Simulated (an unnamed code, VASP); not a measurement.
**Si24H8O3: VASP beside the unnamed code**

Aim: how closely do two programs agree when they are given the same cell, functional and k mesh? The cell is taken from a series of runs on this material, whose earlier steps may have relaxed, scaled, displaced or heated it; both programs get it as it stands.

Method: plane waves, with VASP 6.6.1 beside it; PBE, in the unnamed code.

### Step 1. Set-up

The cell holds 35 atoms: 8 H, 24 Si and 3 O. Its edges and angles: a = 7.679 Å, b = 7.679 Å, c = 24.784 Å, α = 90.0°, β = 90.0°, γ = 60.0°. It derives from Si. As first built, before any earlier steps moved the atoms or strained the cell (in the runner's words): kind terminated face; group H; share_of_top_atoms 0.25; rest H; oxygen_in_back_bonds 3; lower_face H. Vacuum lies along c.

### Step 2. VASP: single point, PBE

With cell and atoms fixed, the geometry can't cause a difference; cores, projectors, grids and the points listed under the comparison can.

Lines of VASP's logs that name or quote its potential files are left out.

File INCAR:

```
SYSTEM = Si24H8O3
PREC = Accurate
ENCUT = 520
EDIFF = 1E-06
NELM = 120
ISMEAR = -1
SIGMA = 0.02
LREAL = Auto
ALGO = Normal
GGA = PE
NBANDS = 88
LORBIT = 11
LWAVE = .FALSE.
LCHARG = .FALSE.
ISIF = 2
LDIPOL = .TRUE.
IDIPOL = 3
DIPOL = 0.5 0.5 0.504
LVHAR = .TRUE.
LASPH = .TRUE.
GGA_COMPAT = .FALSE.
EFERMI = MIDGAP
NELMDL = -8
KPAR = 2
```

File POSCAR:

```
Si24H8O3
1.0
    7.6791796437      0.0000000000      0.0000000000
    3.8395898218      6.6503646517      0.0000000000
    0.0000000000      0.0000000000     24.7837769138
H Si O
8 24 3
Direct
    0.0000000000      0.0000000000      0.7425732406
    0.4890101088      0.0219797824      0.6825574827
    0.0219797824      0.4890101088      0.6825574827
    0.4890101088      0.4890101088      0.6825574827
    0.0000000000      0.0000000000      0.2824428260
    0.5000000000      0.0000000000      0.2824428260
    0.0000000000      0.5000000000      0.2824428260
    0.5000000000      0.5000000000      0.2824428260
    0.0000000000      0.0000000000      0.6831088325
    0.4944041154      0.0111917692      0.6221417328
    0.0111917692      0.4944041154      0.6221417328
    0.4944041154      0.4944041154      0.6221417328
    0.8250182955      0.3499634090      0.5994039370
    0.3333333333      0.3333333333      0.5877055722
    0.8250182955      0.8250182955      0.5994039370
    0.3499634090      0.8250182955      0.5994039370
    0.8384736320      0.3230527359      0.5024622217
    0.3333333333      0.3333333333      0.4948936811
    0.8384736320      0.8384736320      0.5024622217
    0.3230527359      0.8384736320      0.5024622217
    0.1654037751      0.1654037751      0.4670663698
    0.6691924499      0.1654037751      0.4670663698
    0.1654037751      0.6691924499      0.4670663698
    0.6666666667      0.6666666667      0.4726268386
    0.1666666667      0.1666666667      0.3729759600
    0.6666666667      0.1666666667      0.3729759600
    0.1666666667      0.6666666667      0.3729759600
    0.6666666667      0.6666666667      0.3729759600
    0.0000000000      0.0000000000      0.3413523300
    0.5000000000      0.0000000000      0.3413523300
    0.0000000000      0.5000000000      0.3413523300
    0.5000000000      0.5000000000      0.3413523300
    0.8885241368      0.2229517264      0.6579249871
    0.8885241368      0.8885241368      0.6579249871
    0.2229517264      0.8885241368      0.6579249871
```

File KPOINTS:

```
Automatic mesh
0
Gamma
3 3 1
0 0 0
```

The projector-augmented-wave data sets are H, Si and O (PBE family, release 64).

On the command line:

```
$ mpirun -np 4 vasp_std
```

Numbers of over 12 decimals in the logs are rounded to 6 here.

What it wrote:

```text
[banner, memory and clock lines left out]
running    4 mpi-ranks, on    1 nodes
[...]
LDA part: xc-table for (Slater+PW92), standard interpolation
 POSCAR, INCAR and KPOINTS ok, starting setup
[...]
entering main loop
       N       E                     dE             d eps       ncg     rms          rms(c)
DAV:   1     0.691014990872E+03    0.69101E+03   -0.41918E+04   528   0.105E+03
DAV:   2    -0.763978510739E+02   -0.76741E+03   -0.72596E+03   712   0.204E+02
DAV:   3    -0.184909335837E+03   -0.10851E+03   -0.10727E+03   688   0.773E+01
DAV:   4    -0.189520977209E+03   -0.46116E+01   -0.45953E+01   728   0.176E+01
[...]
DAV:  29    -0.179265185780E+03   -0.37009E-05   -0.14652E-07   456   0.773E-04    0.690E-04
DAV:  30    -0.179265187381E+03   -0.16009E-05   -0.14477E-07   456   0.132E-03    0.382E-04
DAV:  31    -0.179265187610E+03   -0.22848E-06   -0.42592E-08   416   0.602E-04
   1 F= -.17926519E+03 E0= -.17926519E+03  d E =-.604369E-12
```

OUTCAR, selected parts (step 2):

```text
  Total       20.2591048     20.2591048      3.9161485     -0.0000000      0.0000000      0.0000000
  in kB       25.6450208     25.6450208      4.9572629     -0.0000000      0.0000000      0.0000000
  external PRESSURE =      18.7491015 kB  Pullay stress =       0.0000000 kB

 POSITION                                       TOTAL-FORCE (eV/Angst)
 -----------------------------------------------------------------------------------
      0.00000      0.00000     18.40377        -0.000000     -0.000000     -0.021188
      3.83959      0.14617     16.91635        -0.000000      0.002860     -0.015996
      2.04638      3.25210     16.91635         0.002477     -0.001430     -0.015996
      5.63279      3.25210     16.91635        -0.002477     -0.001430     -0.015996
      0.00000      0.00000      7.00000        -0.000000     -0.000000     -0.773912
      3.83959      0.00000      7.00000         0.000000     -0.043934     -0.759446
      1.91979      3.32518      7.00000        -0.038048      0.021967     -0.759446
      5.75938      3.32518      7.00000         0.038048      0.021967     -0.759446
      0.00000      0.00000     16.93002        -0.000000     -0.000000      0.115492
      3.83959      0.07443     15.41902        -0.000000      0.000132      0.009352
      1.98425      3.28797     15.41902         0.000114     -0.000066      0.009352
      5.69493      3.28797     15.41902        -0.000114     -0.000066      0.009352
      7.67918      2.32738     14.85549        -0.000000      0.043382     -0.029607
      3.83959      2.21679     14.56556        -0.000000     -0.000000     -0.003277
[...]
-----------------------------------------------------------------------------------
    total drift:                               -0.000002     -0.000001     -0.023809

  FREE ENERGIE OF THE ION-ELECTRON SYSTEM (eV)
  ---------------------------------------------------
  free  energy   TOTEN  =      -179.2651876098 eV

  energy  without entropy=     -179.2651876098  energy(sigma->0) =     -179.26518761

[... 3 further parts left out ...]
[key lines of the parts left out:]
E-fermi :  -0.1626
```

(Part 1 of 2 ends here.)

[Lines on the potential files, build, host, timing and source positions are cut from VASP's logs without a mark.]

[Logs are printed without paths, hosts, clocks, repeated set-up lines and the standing remarks that a program may print on its own settings, such as how far it seeks lower states.]

[Hosts, paths, dates, database ids (printed as entryN), source tags and the programs' standing remarks are cut or masked in the printed files.]

[VASP runs that did not converge can be left out without a line of their own.]
